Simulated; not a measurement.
Input

```yaml
crystal:
  lattice:
    - [-2.245591907, 2.245591907, 1.2260931812]
    - [2.245591907, -2.245591907, 1.2260931812]
    - [2.245591907, 2.245591907, -1.2260931812]
  atoms:
    - { symbol: Fe, position: [0.0, 0.0, 0.0] }
    - { symbol: Fe, position: [0.75, 0.25, 0.5] }
hamiltonian:
  xc: r2scan
  pseudopotentials:
    kind: paw
    paw:
      Fe: "pseudopotentials/Fe.paw"
basis:
  ecutwfc: 500
  fft_grid_basis: typed
kpoints:
  mp_grid: { grid: [14, 14, 10], shift: [0, 0, 0] }
magnetization:
  spin_polarized: false
scf:
  occupations: { method: fermi_dirac, width: 0.1 }
relax:
  max_steps: 60
  f_tol: 0.01
  cell: {}
output:
  write_density: true
  write_potential: true
  elf: true
  volumetric_format: npy
```

Output

```
Warning: crystal.symmetry: narrowed to the stabiliser of the k-point mesh — unitary ops 16 → 4; excluded 12 operations that carry a point of the 14×14×10 mesh (shift [0, 0, 0]) off the mesh (the run samples exactly the mesh kpoints.mp_grid names, as under crystal.symmetry.detect: false, and its converged state has the mesh's symmetry, not the crystal's; ε∞, the Born charges and the force constants of a linear response (`dielectric:` by the response, `phonons.method: dfpt`) are averaged over those of the crystal's operations that the state keeps within a tolerance, where `mesh_tensors`, `unaveraged_element` or `gamma_mean_max_change_ev_ang2` stands beside them; a row that `dielectric.field_direction` solves alone is averaged likewise, with nothing beside; a Γ-centred mesh of equal divisions is mapped onto itself by every operation and keeps the whole group, as does a half-shifted one under kpoints.further_shifts: images)
Engine: dft, x86_64-unknown-linux-gnu
Pseudopotentials: kind: paw
Pseudopotential: Fe, paw, valence charge 16, recommended cutoff 500 eV (meta_gga) 
Functional definition: r2SCAN
  parameter k0 = 0.174
  parameter k1 = 0.065
  parameter a1 = 4.9479
  exchange = r2scan_x(k0 = k0, k1 = k1, a1 = a1)
  correlation = r2scan_c
Crystal: 2 atoms, lattice volume = 24.731 Å³
Basis set: ecut = 500 eV, 617 PW (Γ), exchange–correlation on 100×100×100 points (64 copies of the dense FFT grid, shifted against one another)
Bands: 20, of which v1, the nominal top of the filled ones, is band 16 counted from 1 (15 counted from 0)
Symmetry: 4 space group operations
k-points: 534 of 1960
Non-local potential: Fe, projectors of the file, l = 0: 3, l = 1: 2, l = 2: 3, l = 3: 1
PAW form: soft (Blöchl's): semilocal exchange-correlation on the pseudo side does not see the compensation charge
PAW frozen core: Fe, regenerated for the run's functional (the file was generated under x = pbe(κ = 0.804, μ = 0.2195149727645171), c = pbe(β = 0.06672455060314922))
PAW one-centre angular grid: Fe, 590 points (default); XC on 160 Gauss nodes
Initial density: superposition of atomic densities (neutral atoms: chi_scale 0, normalization atom), corrected by the library's trained network
Initial wavefunctions: pseudopotential atomic-orbital guess
Functional: x = r2scan, c = r2scan; τ floored in thin density (d = 2e-4 eV/Å³)
SCF iter   1: F=—  HF=-8968.569987 eV  |F-HF|=—  |Δ(HF+E_count)|=         —  Δρ=1.06e-2  dr2=1.61e-2  dr2_τ=6.09e-2  ethr=1.77e-3  ⟨swp⟩=4.9  Hψ=88845  notcnv=0  defer=245
automatic band count: the SCF goes on with 24 bands, as 20 were too few: the levels above may hold too much charge
SCF iter   2: F=—  HF=-8968.664240 eV  |F-HF|=—  |Δ(HF+E_count)|=   9.43e-2  Δρ=1.22e-2  dr2=2.01e-2  dr2_τ=2.68e-4  ethr=5.03e-5  ⟨swp⟩=2.1  Hψ=27963  notcnv=0  defer=375
SCF iter   3: F=—  HF=-8968.661808 eV  |F-HF|=—  |Δ(HF+E_count)|=   2.43e-3  Δρ=3.75e-3  dr2=1.00e-3  dr2_τ=9.96e-5  ethr=5.03e-5  ⟨swp⟩=2.0  Hψ=19925  notcnv=0  defer=375
SCF iter   4: F=—  HF=-8968.663415 eV  |F-HF|=—  |Δ(HF+E_count)|=   1.61e-3  Δρ=2.32e-3  dr2=8.21e-4  dr2_τ=1.12e-5  ethr=3.13e-6  ⟨swp⟩=2.4  Hψ=20172  notcnv=0  defer=375
SCF iter   5: F=—  HF=-8968.663253 eV  |F-HF|=—  |Δ(HF+E_count)|=   1.62e-4  Δρ=7.22e-4  dr2=7.95e-5  dr2_τ=1.42e-6  ethr=2.57e-6  ⟨swp⟩=1.7  Hψ=15162  notcnv=0  defer=375
SCF iter   6: F=—  HF=-8968.663237 eV  |F-HF|=—  |Δ(HF+E_count)|=   1.56e-5  Δρ=4.21e-4  dr2=2.71e-5  dr2_τ=2.55e-7  ethr=2.48e-7  ⟨swp⟩=2.9  Hψ=22256  notcnv=0  defer=375
...
SCF 17 converged in 6 iterations: F = -8970.049906 eV  dr2 = 3.03e-12
relax step  17: F+E_penalty+E_count = -8970.04990640 eV  Δ(F+E_penalty+E_count) = -6.571e-5 eV  max|allowed force component| = 9.130e-5 eV/Å  Δτ_max = 0.0000 Å  P = +0.000 GPa  Ω = 20.221 Å³  stress off target by 5.81e-3 GPa  SCF on the basis re-selected at this cell (its energy is not comparable with the rows above)  (6 SCF iters)
basis re-selected at this cell: Δ(F+E_penalty+E_count) = -6.571e-5 eV, ΔP = +0.001 GPa vs the last step (what re-selecting the basis moved, of the pressure what is left beyond the Pulay correction that the steps carried, after the strain that the cell walked since its last selection, with what the two solves' SCF thresholds leave and, on support functions, any second-order correction that the steps lacked; it is no measure of the basis error at this ecutwfc). This SCF's stress stands 5.81e-3 GPa from its target on what of the cell is left free (relax.cell.stress_tol is 5.00e-2 GPa) and its largest allowed force component is 9.13e-5 eV/Å (relax.f_tol is 1.00e-2 eV/Å): within both
SCF converged after 6 iterations
Free energy (F): -8970.049906 eV
Harris-Foulkes:  -8970.049906 eV  (|F-HF|=4.73e-11)
Internal energy: -8969.928575 eV  (E = F + TS)
E sigma→0 (E₀):  -8969.989241 eV
Entropy (-TS):   -0.121331 eV (-60.666 meV/atom)
Fermi energy:    21.122346 eV
--- Per-component energies (eV) ---
  E_band       = -388.629591
  E_kinetic    = 711.946429
  E_local      = -3849.385992  (includes V_loc(G=0)·N_el)
  E_nonlocal   = 432.660040
  E_hartree    = 1632.918522
  E_xc         = -229.845722
  E_vxc        = -341.621375  (∫ρ·V_xc dr)
  E_paw        = -2750.513092  (= ΣΔE_a)
  E_vpaw       = -632.813069  (= ΣTr[D̂ρ^β])
  E_aug_tail   = 0.000562  (compensation charges beyond the density's cutoff)
  E_vtau       = 24.746798  (kinetic-family band-sum trace: ∫τ·v_τ [+ j·A + Jᵃ·Aᵃ] dr)
  E_ewald      = -4917.130373
  E_core_change = -0.578950  (= ΣΔE_core)
  E_smearing   = -0.121331  (= −TS)
  E_closure    = 0.000000  (closes the sum)
  Σ components = -8970.049906   (vs F -8970.049906, Δ=0.00e0)
--- Forces (eV/Å), atoms counted from 1 ---
  atom   1  Fe    -0.00009130     0.00009130     0.00000000
  atom   2  Fe     0.00009130    -0.00009130    -0.00000000
  max |Σ_I F_I| component: 0.00e0 eV/Å
--- Stress (GPa, compression-positive) ---
        0.003272      -0.000100      -0.000142
       -0.000100       0.003272      -0.000142
       -0.000142      -0.000142      -0.005804
  P = ⅓ Tr σ = 0.0002 GPa (0.002 kbar)
--- Band table (eV; the first three rows and the last of 534) ---
  k-point 0: bands = ["-69.3608", "-69.2162", "-34.3828", "-33.7727", "-33.7006", "-33.6945", "-33.6424", "-33.6317", "11.5612", "15.9916", "18.8745", "19.2966", "19.7966", "19.8164", "20.0753", "20.1498", "21.0150", "21.1863", "21.2596", "22.2387", "29.8458", "43.5546", "46.2701", "46.8516"]
  k-point 1: bands = ["-69.3496", "-69.2121", "-34.3595", "-33.8162", "-33.7220", "-33.7036", "-33.6935", "-33.6325", "11.9558", "16.2817", "18.8171", "19.0519", "19.8614", "19.8902", "20.0259", "20.0835", "20.1338", "21.1955", "21.2901", "23.6814", "29.8598", "41.6227", "46.0702", "46.7936"]
  k-point 2: bands = ["-69.3194", "-69.2025", "-34.2939", "-33.9287", "-33.8270", "-33.7721", "-33.7266", "-33.6455", "13.0685", "17.0165", "18.4939", "18.5207", "18.8073", "19.4204", "20.3819", "20.5771", "20.5805", "21.1918", "21.3322", "25.9091", "29.9441", "37.6951", "43.6952", "45.1168"]
  k-point 533: bands = ["-69.2085", "-69.2085", "-34.3296", "-34.3296", "-33.8059", "-33.8059", "-33.8007", "-33.8007", "15.8631", "15.8631", "17.6672", "17.6672", "20.7511", "20.7511", "22.1996", "22.1996", "22.2690", "22.2690", "22.4533", "22.4533", "31.1916", "31.1916", "41.5967", "41.5967"]
--- Relaxed structure (15 steps of the walk, 15 accepted, 2 SCFs on fresh bases) ---
  F+E_penalty+E_count = -8970.04990640 eV   max|allowed force component| = 9.130e-5 eV/Å   (the final SCF, on the basis selected at the relaxed cell)
  cell:  # Å, volume = 20.2215 Å³
    - [-2.8093509568876724, 2.8083034320249833, 1.2007420689589745]
    - [2.8083034320249833, -2.8093509568876724, 1.2007420689589745]
    - [1.4994418958007305, 1.4994418958007305, -1.2026606126635677]
  atoms:
    - { symbol: Fe, position: [-1.8959094462146505e-5, 1.8959094462146505e-5, 0.0] }
    - { symbol: Fe, position: [0.750018959094462, 0.24998104090553788, 0.5] }
```

Command:

```sh
dft run input.yaml --threads 1 --pin off --max-ram 3584MiB --backend cpu --events-out ev --progress --plain --runs-dir out
```

On 1 thread of Intel(R) Xeon(R) Platinum 8259CL CPU @ 2.50GHz (Skylake/Cascade Lake) (shared host) this took about 860 s of wall time and 850 s of CPU time.
